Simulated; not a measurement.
Computed with DFT PBE, scalar-relativistic, plane waves, PAW. All cells share a 420 eV cutoff and Γ-centred k meshes spaced at most about 0.3 Å⁻¹ (2π included). No spin polarisation.

All energies are static (0 K, no zero-point motion).

Question: Order these relaxed structures of CsZnSbO₃ by energy, lowest first, with the energy over the lowest of them.
A.

```xyz
6
Lattice="5.8266 0.0000 0.0000 0.0000 3.3913 0.0000 -2.6298 0.0000 6.6082" Properties=species:S:1:pos:R:3 pbc="T T T"
Cs    1.3841    1.6956    2.0585
Zn   -1.4173    0.0000    4.3155
Sb    1.3990    0.0000    5.8328
O    -0.5397    1.6956    4.2379
O     4.9264    1.6956    0.0608
O     2.4607    0.0000    4.2133
```

B.

```xyz
6
Lattice="5.2330 0.0000 0.0000 -1.6523 4.9683 0.0000 -1.1075 -2.9357 6.4762" Properties=species:S:1:pos:R:3 pbc="T T T"
Cs    1.3647    3.4535    1.7162
Zn    0.7505    0.1218    4.0674
Sb   -1.9706    2.0856    4.8039
O     2.3647    0.9387    3.4583
O    -1.1679    3.3012    3.4585
O    -0.4242    0.9735    5.2703
```

C.

```xyz
6
Lattice="3.1398 1.8128 4.0166 -3.1398 1.8128 4.0166 0.0000 -3.6255 4.0166" Properties=species:S:1:pos:R:3 pbc="T T T"
Cs    0.0000    0.0000    3.7847
Zn    0.0000    0.0000   10.6746
Sb    0.0000    0.0000    7.6659
O     0.0000    1.7082    6.6984
O     1.4793   -0.8541    6.6984
O    -1.4793   -0.8541    6.6984
```

Answer: B (0 meV/atom), C (62 meV/atom), A (166 meV/atom). Forms: B P1; C R3m; A Pm. Counting O atoms around Cs, Sb and Zn (those within 1.25 times the shortest such distance or 1.15 times the sum of covalent radii): B has Cs 5, Zn 3, Sb 3; C has Cs 9, Zn 3, Sb 3; A has Cs 4, Zn 3, Sb 3. All come from invented guesses.

Spin–orbit coupling, which can matter for Sb, is left out. Cells relaxed within their symmetry can be saddle points. Some candidate types were left out of the draw beforehand, so a known form may be missing.
